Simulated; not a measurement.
Level of theory: DFT PBE, scalar-relativistic, plane waves, PAW. All cells share a 420 eV cutoff and Γ-centred k meshes spaced about 0.3 Å⁻¹ or finer (0.25 for metals, 2π included). No spin polarisation.

Temperature and zero-point effects are left out.

Two relaxed structures of Zr₃TiB₄:

1.

```
Zr Ti B
1.0
     3.12442    0.00000    0.00000
    -1.56221    2.70583    0.00000
     0.00000    0.00000   12.25597
Zr Ti B
3 1 4
Cartesian
  0.0000 0.0000 8.9149
  0.0000 0.0000 3.3411
  0.0000 1.8039 6.1280
  0.0000 0.0000 0.0000
  0.0000 1.8039 10.6660
  1.5622 0.9019 10.6625
  0.0000 1.8039 1.5900
  1.5622 0.9019 1.5934
```

2.

```
Zr Ti B
1.0
     3.16265    0.00000    0.00000
    -1.58133    2.73894    0.00000
     0.00000    0.00000   12.06045
Zr Ti B
3 1 4
Direct
  0.66667 0.33333 0.00000
  0.66667 0.33333 0.70722
  0.66667 0.33333 0.29278
  0.00000 0.00000 0.50000
  0.00000 0.00000 0.85213
  0.33333 0.66667 0.85187
  0.00000 0.00000 0.14787
  0.33333 0.66667 0.14813
```

Question: Which arrangement of the elements on these sites is preferred, and by what margin?

Answer: Cell 1 is lower, by 21 meV/atom. The two share one framework of sites and differ in which element sits where. Cell 1 has space group P-6m2 (No. 187), 13.0 Å³/atom and no gap on its mesh; cell 2 has space group P-6m2 (No. 187), 13.1 Å³/atom and no gap. Counting B atoms around Ti and Zr (those within 1.25 times the shortest such distance or 1.15 times the sum of covalent radii, 1.27 where that leaves under three; a plus sign parts nearer from farther groups; the shortest distance is added where it exceeds 1.18 times the sum of covalent radii; a slash parts the counts of unlike sites), cell 1 has Zr 6/8+12 from 4.5 Å, Ti 12 and cell 2 has Zr 6/12, Ti 8+12 from 4.2 Å. Cell 1 and cell 2 both hold B–B nets. In cell 1, Zr on a site of symmetry 3m is surrounded by 6 B at 2.51 Å, 6 Zr at 3.12 Å, 3 Zr at 3.32 Å and 1 Ti at 3.34 Å; around Ti lie 12 B at 2.40–2.41 Å, 6 Ti at 3.12 Å and 2 Zr at 3.34 Å; B on its first site has 3 B at 1.80 Å, 3 Ti at 2.40 Å and 3 Zr at 2.51 Å; 2 more sites not described. In cell 2, Zr on a site of symmetry -6m2 has 12 B at 2.55 Å and 6 Zr at 3.16 Å; around Ti lie 6 Zr at 3.10 Å and 6 Ti at 3.16 Å; B on its first site has 3 B at 1.83 Å and 6 Zr at 2.53–2.55 Å; 2 more sites not described. Both come from trial cells of a structure search.

The k mesh leaves some 4 meV/atom of noise in the energy of each metallic cell. Trial moments fell under 0.15 μB along the way in P-6m2; another start might hold them. With atoms moved at random, cell 1 and cell 2 came back.

Wall time of the runs, where recorded: PBE single point (2 runs, 8 atoms), 16 to 17 s each on one thread; PBE cell relaxation (2 runs, 8 atoms), 56 to 77 s each on one thread; PBE phonon run, 12 min on 3 threads. They ran on Intel Xeon Platinum 8488C (Sapphire Rapids). Launch command of the longest: `dft run input.yaml --threads 3 --pin off --max-ram 7680MiB --backend cpu --events-out ev --progress --plain --runs-dir out`. This isn't a like-for-like benchmark. The hosts were shared, so the times are rough. The program was a development build.
